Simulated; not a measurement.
# Two states of NiHPtO

```yaml
crystal:
  lattice:
    - [5.45975, 0.00000, 0.00000]
    - [0.00000, 6.56694, 0.00000]
    - [-2.03354, 0.00000, 4.81406]
  atoms:
    - { symbol: Ni, position: [0.37210, 0.38357, 0.73810] }
    - { symbol: Ni, position: [0.12790, 0.88357, 0.26190] }
    - { symbol: Ni, position: [0.62790, 0.61643, 0.26190] }
    - { symbol: Ni, position: [0.87210, 0.11643, 0.73810] }
    - { symbol: Pt, position: [0.25725, 0.12250, 0.99112] }
    - { symbol: Pt, position: [0.24275, 0.62250, 0.00888] }
    - { symbol: Pt, position: [0.74275, 0.87750, 0.00888] }
    - { symbol: Pt, position: [0.75725, 0.37750, 0.99112] }
    - { symbol: O, position: [0.16110, 0.36452, 0.17830] }
    - { symbol: O, position: [0.33890, 0.86452, 0.82170] }
    - { symbol: O, position: [0.83890, 0.63548, 0.82170] }
    - { symbol: O, position: [0.66110, 0.13548, 0.17830] }
    - { symbol: H, position: [0.20872, 0.37030, 0.38311] }
    - { symbol: H, position: [0.29128, 0.87030, 0.61689] }
    - { symbol: H, position: [0.79128, 0.62970, 0.61689] }
    - { symbol: H, position: [0.70872, 0.12970, 0.38311] }
```

Method: PBE, with U = 7.11 eV and J = 0.88 eV on Ni d (all-electron-ortho-atomic projectors); PAW, plane waves to 420 eV, 4×3×4 Γ-centred mesh, fermi-dirac occupations (width 0.1 eV), atoms fixed.

State A: Ni1 up, Ni2 down, Ni3 up, Ni4 down (collinear spin). State B: Ni1 up, Ni2 up, Ni3 up, Ni4 up (collinear spin).

Which state is lower, and how do they differ?

State A is lower by 6.8 meV an atom at zero smearing. So small a gap isn't resolved on this mesh where a state is a metal.

| state | free energy (meV/atom) | largest moment in a small sphere (μB) | net moment (μB/cell) | gap on mesh (eV) | pressure (GPa) | largest force (eV/Å) |
| --- | --- | --- | --- | --- | --- | --- |
| A | 0.0 | 0.82 | 0.00 | metal | 55.0 | 9.36 |
| B | 7.1 | 0.84 | 4.46 | metal | 55.5 | 9.40 |

Origin: a known structure type with other elements, at an estimated volume, so it need not be a known compound. Caveats: another magnetic order, which this cell may not hold, can open a gap; the k mesh is coarse if the cell is a metal; atoms or cell far from equilibrium.

Run times: of two timed runs behind this (inputs of 16 atoms), the shorter needed 4.2 min of wall time and the longer 8.4 min, on 2 threads (processor not recorded). The program was a development build.
